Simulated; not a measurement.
Space group P-3m1 (No. 164). a = 3.931 Å, b = 3.931 Å, c = 11.425 Å, α = 90.00°, β = 90.00°, γ = 120.00°
```
atom  site  symmetry       x       y       z
  Ga    2d       3m. 0.3333  0.6667  0.0831
  As    2d       3m. 0.6667  0.3333  0.5569
  As    2d       3m. 0.6667  0.3333  0.1638
```

Equation of state of this GaAs₂ structure (not necessarily the ground state), with shape and atoms relaxed at each volume where symmetry leaves them free. It has no gap at any of these volumes. Theory: DFT PBE, scalar-relativistic, plane waves, PAW.

Plane waves to 420 eV, a k mesh through Γ of 12×12×4 on the computed 6-atom cell and Gaussian smearing (0.10 eV); no spin polarisation.

| V (Å³/atom) | E − E(largest V) (meV/atom) | P (GPa) |
| --- | --- | --- |
| 22.422 | 20.77 | 3.32 |
| 23.187 | 8.06 | 2.04 |
| 23.951 | 0.65 | 1.09 |
| 24.715 | -2.87 | 0.43 |
| 25.480 | -3.89 | 0.01 |
| 26.244 | -3.31 | -0.25 |
| 27.008 | -1.96 | -0.31 |
| 28.028 | 0.00 | -0.29 |

Problem. Fit a third-order Birch–Murnaghan equation, E = E0 + (9V0B0/16)·[(x − 1)³B0' + (x − 1)²(6 − 4x)] with x = (V0/V)^(2/3), to E(V).

Solution. V0 = 25.52 Å³/atom, B0 = 10 GPa, B0' = 18.1. B0' is unusual or poorly fixed by this range.

The cell holds layers, chains or molecules and no dispersion correction was added, so their binding is poorly described.

The cell was found from a proposed guess, not taken from experiment.

Run times: of two of the runs behind this (PBE cell relaxation; inputs of 6 atoms), the shorter needed 66 s of wall time and the longer 3.2 min, on one thread of Intel Xeon Platinum 8488C (Sapphire Rapids). Launch command: `dft run input.yaml --threads 1 --pin off --max-ram 2560MiB --backend cpu --events-out ev --progress --plain --runs-dir out`. The hosts were shared with other jobs. The program was a development build.
